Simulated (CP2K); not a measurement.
Runs of CP2K 2026.2 on TaN. It takes space group F-43m (No. 216, cubic). The conventional cell has a = 4.982 Å, b = 4.982 Å, c = 4.982 Å, α = 90.00°, β = 90.00°, γ = 90.00°. Ta (site symmetry -43m) is surrounded by 4 N at 2.16 Å. N (site symmetry -43m) is surrounded by 4 Ta at 2.16 Å. The cell comes from a database or a generator and needn't be the stable form of this composition.

```tsv
task	level	points a segment of the path (NPOINTS)	bands added on the path	gap on the mesh (eV)	pressure (GPa)
band structure	TASK	6	4	none	-26.0
single point	OLYP	-	-	none	-29.7
single point	BLYP	-	-	none	(a)
band structure	PBEsol	6	4	none	-31.6
single point	WC	-	-	none	-31.1
```

Alike in all rows: potentials or basis POTENTIAL_UZH Ta GTH-PBE-q13, N GTH-PBE-q5; TZVP-MOLOPT-PBE-GTH basis; no spin polarisation; cell as given; k mesh 9 × 9 × 9; smearing fermi-dirac 0.05 eV.

Q: Fill in the values left out.

A: (a) -21.0.

Caveats: the potentials were made for another functional, which shifts forces and pressure; the basis of atomic orbitals isn't converged, which shifts pressures, moduli and gaps; the pressure on the cell as given is tens of GPa (some runs); spin-orbit coupling is left out, which moves the levels of the heavy elements (some runs).

A k mesh can miss the band edges, and the runs leave out spin-orbit coupling on Ta.

A gap of «none» marks a metal or a gap under the smearing width.

Runs at the PBE level aren't shown here.

Wall time of the runs with 2 atoms in the input: PBEsol band structure, 73 s; WC single point, 81 s; OLYP single point, 88 s; BLYP single point, 92 s; TASK band structure, 3.4 min. They ran on one thread of Arm Neoverse V1. Launch command of the longest: `OMP_NUM_THREADS=1 cp2k.psmp -i tan_bands.inp -o tan_bands.out`. The times give a sense of scale, and aren't a controlled comparison. The hosts were shared, so the times are rough.
